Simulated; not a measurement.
# Equation of state of gold, simple cubic

The calculation used DFT, RPBE, plane waves (420 eV) with PAW, scalar-relativistic. (PAW data from PBE, frozen cores regenerated.)

The cell is scaled uniformly from the relaxed one, with fractional coordinates and shape fixed. Energies are extrapolated to zero smearing, pressures are those at the given smearing. Magnetic state: spin not included.

```
V (Å³/atom)  E − E₀ (meV/atom)  P (GPa)
     18.888              117.0    16.65
     19.746               47.1     9.56
     20.605               10.7     4.14
     21.464               -0.1    -0.01
     22.322                8.8    -3.15
     23.181               32.4    -5.50
     24.039               66.9    -7.25
```

Problem. Fit a third-order Birch-Murnaghan equation.

Solution. V₀ = 21.47 Å³/atom, B₀ = 90 GPa, B₀′ = 5.9.

Timing: 7 timed runs behind this (RPBE equation of state) took 0.66 to 0.93 s of wall time each (median 0.67 s), on 2 threads (processor not recorded). The program was a development build.
